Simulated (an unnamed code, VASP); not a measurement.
## One calculation of P, two programs

```xyz
4
Lattice="3.7502 0.0000 0.0000 0.0000 7.6767 0.0000 0.0000 0.0000 2.6438" Properties=species:S:1:pos:R:3 pbc="T T T"
P     0.9515    4.7973    1.3219
P     0.9236    0.9590    1.3219
P     2.8266    6.7177    1.3219
P     2.7987    2.8793    1.3219
```

Alike in both runs: task relaxation of cell and atoms; functional PBE; k mesh 4 × 2 × 6; occupations gaussian, width 0.1 eV; no spin polarisation.

```csv
,VASP,unnamed code
version,VASP 6.6.1,unnamed code
potentials or method,"VASP PAW PBE potentials, release 64 (P)","scalar-relativistic, plane waves, PAW"
plane-wave cutoff (eV),600,420
valence electrons in the cell,20,20
```

The unnamed code gave:

- gap on the k mesh at the Fermi level, each at its own relaxed structure (eV): none
- relaxed volume (Å³/atom): 14.82
- relaxed cell length with the largest relative difference (Å): 7.093
- energy change over the relaxation (meV/atom): -280

Question: What did VASP give for the same quantities?

Answer: gap on the k mesh at the Fermi level, each at its own relaxed structure (eV): none; relaxed volume (Å³/atom): 14.81; relaxed cell length with the largest relative difference (Å): 7.086; energy change over the relaxation (meV/atom): -284.

A gap of «none» marks a metal or a gap that the smearing closes.

Caveats: the k mesh is coarse (spacing up to 0.42 Å⁻¹), so the values aren't converged; the volume moved by over 15 % (VASP).

Time and hardware:

|  | VASP | unnamed code |
| --- | --- | --- |
| wall time | not given | 28 s |
| run on | 1 core | 1 thread |
| processor | Intel Xeon Platinum 8375C (Ice Lake) | Intel Xeon at 2.5 GHz (Skylake/Cascade Lake) |
| launch command | `mpirun -np 1 vasp_std > vasp.out` | `dft run input.yaml --threads 1 --pin off --max-ram 2560MiB --backend cpu --events-out ev --progress --plain --runs-dir out` |

Each run was timed once on a host shared with other jobs, which can slow it. The unnamed code's time covers its whole relaxation, of 7 steps. The unnamed code was a development build. These times show the scale of the cost.
